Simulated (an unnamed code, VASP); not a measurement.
CuI3: VASP beside the unnamed code

File INCAR:

```
SYSTEM = CuI3
ALGO = Normal
EDIFF = 1E-7
EDIFFG = -0.01
ENCUT = 600
GGA = PE
IBRION = 2
ISIF = 3
ISMEAR = 0
LASPH = .True.
LCHARG = .False.
LREAL = .False.
LWAVE = .False.
NELM = 100
NSW = 100
PREC = Accurate
SIGMA = 0.1
```

Contents of KPOINTS:

```
k-points
0
Gamma
  10 10 10
  0 0 0
```

Contents of POSCAR:

```
CuI3
1.0
    5.0723736437      0.0000000000      0.0000000000
    0.0000000000      5.0723736437      0.0000000000
    0.0000000000      0.0000000000      5.0723736437
Cu I
1 3
Direct
    0.0000000000      0.0000000000      0.0000000000
    0.0000000000      0.5000000000      0.5000000000
    0.5000000000      0.0000000000      0.5000000000
    0.5000000000      0.5000000000      0.0000000000
```

Input for the unnamed code:

```yaml
crystal:
  lattice:
    - [5.0723736437, 0.0, 0.0]
    - [0.0, 5.0723736437, 0.0]
    - [0.0, 0.0, 5.0723736437]
  atoms:
    - { symbol: Cu, position: [0.0, 0.0, 0.0] }
    - { symbol: I, position: [0.0, 0.5, 0.5] }
    - { symbol: I, position: [0.5, 0.0, 0.5] }
    - { symbol: I, position: [0.5, 0.5, 0.0] }
basis:
  ecutwfc: 420
kpoints:
  mp_grid: { grid: [10, 10, 10] }
hamiltonian:
  xc: pbe
scf:
  occupations: { method: gaussian, width: 0.1 }
output:
  forces: true
  stress: true
  eigenvalues: true
relax:
  adjacent_minimum: "off"
  f_tol: 0.01
  max_steps: 80
  cell: { stress_tol: 0.05 }
```

Change from the starting cell: species swapped into the MnNi3 type (Pm-3m, No. 221).

Alike in both runs: task relaxation of cell and atoms; functional PBE; k mesh 10 × 10 × 10; occupations gaussian, width 0.1 eV; no spin polarisation.

```csv
,VASP,unnamed code
version,VASP 6.6.1,unnamed code
potentials or method,"VASP PAW PBE potentials, release 64 (Cu, I)","scalar-relativistic, plane waves, PAW"
plane-wave cutoff (eV),600,420
valence electrons in the cell,32,70
```

|  | VASP | unnamed code | unnamed code less VASP |
| --- | --- | --- | --- |
| gap on the k mesh at the Fermi level, each at its own relaxed structure (eV) | none | none | - |
| relaxed volume (Å³/atom) | 32.63 | 32.63 | 0.000 |
| relaxed cell length with the largest relative difference (Å) | 5.072 | 5.072 | 0.0000 |

A gap of «none» marks a metal or a gap that the smearing closes. The two sets of potentials don't hold the same shells in valence.

Caveats: the relaxation stopped at its first step, so nothing moved; the run has no spin polarisation; semilocal functionals often make such compounds metallic where correlation or magnetic order opens a gap, which also shifts bond lengths. The runs have no spin-orbit coupling, so splittings on I are missing.

Run times:

|  | VASP | unnamed code |
| --- | --- | --- |
| wall time | not given | 45 s |
| run on | 1 core | 1 thread |
| processor | Intel Xeon Platinum 8259CL (Skylake/Cascade Lake) | Arm Neoverse V1 |
| launch command | `mpirun -np 1 vasp_std > vasp.out` | `dft run input.yaml --threads 1 --pin off --max-ram 2048MiB --backend cpu --events-out ev --progress --plain --runs-dir out` |

Each time is that of a single run on a host shared with other jobs, which can slow it. The unnamed code's time covers its whole relaxation, of 2 steps. The unnamed code was a development build.
